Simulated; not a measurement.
Computed with an electronic-structure code, DFT PBE, scalar-relativistic, plane waves, PAW. Settings: cutoff 420 eV, Γ-centred meshes spaced at most about 0.3 Å⁻¹ (2π included), Gaussian smearing. No spin polarisation.

Temperature and zero-point effects are left out.

Two relaxed structures of Sn3TeS2:

A. Space group Cmcm (No. 63), orthorhombic, a = 4.303 Å, b = 36.223 Å, c = 4.334 Å. Around Sn on its first site lie 1 S at 2.59 Å and 4 Te at 3.06 Å; around Sn on its second site lie 1 Te at 2.94 Å and 4 S at 3.06 Å; Sn on its third site is surrounded by 1 S at 2.57 Å and 4 S at 3.06 Å; Te has 5 Sn at 2.94–3.06 Å; around S on its first site lie 1 Sn at 2.59 Å and 4 Sn at 3.06 Å; 1 more site not described.

B. Space group Cm (No. 8), monoclinic, a = 7.570 Å, b = 4.269 Å, c = 10.381 Å, β = 90.7°. Around Sn on its first site lie 3 S at 2.76–2.83 Å and 3 S at 3.14–3.23 Å; around Sn on its second site lie 1 S at 2.77 Å, 2 Te at 3.08 Å, 2 S at 3.11 Å and 1 Te at 3.32 Å; around Sn on its third site lie 2 S at 2.83 Å, 1 Te at 3.06 Å, 1 S at 3.17 Å and 2 Te at 3.27 Å; Te has 3 Sn at 3.06–3.08 Å and 3 Sn at 3.27–3.32 Å; S on its first site has 3 Sn at 2.76–2.83 Å and 3 Sn at 3.14–3.17 Å; 1 more site not described.

Task: Which form is favoured at zero pressure, and by what margin per atom?

Result: B is lower, by 37 meV/atom. A has space group Cmcm (No. 63), 28.1 Å³/atom and a gap of 0.24 eV on its mesh; B has Te and S ordered on rock salt sites, space group Cm (No. 8), 28.0 Å³/atom and a gap of 0.12 eV. Counting S or Te atoms around Sn (for each partner element, those within 1.25 times its shortest distance or 1.15 times the sum of covalent radii, where it is the nearest in units of that sum or under 1.3; a plus sign parts groups by distance over the sum of covalent radii; a slash parts the counts of unlike sites), A has Sn 1+4/5 and B has Sn 6. Origin: A, invented; B, invented, then shaken at random and relaxed again.

No dispersion correction is applied, so the spacing and binding between layers, chains or molecules are poorly described (Cmcm), and this can change margins and order among such cells. Spin–orbit coupling, which can matter for Te, is left out. Kohn–Sham gaps at this level usually fall short of measured ones. The missing spin–orbit coupling can work the other way here. Cells relaxed within their symmetry can be saddle points.
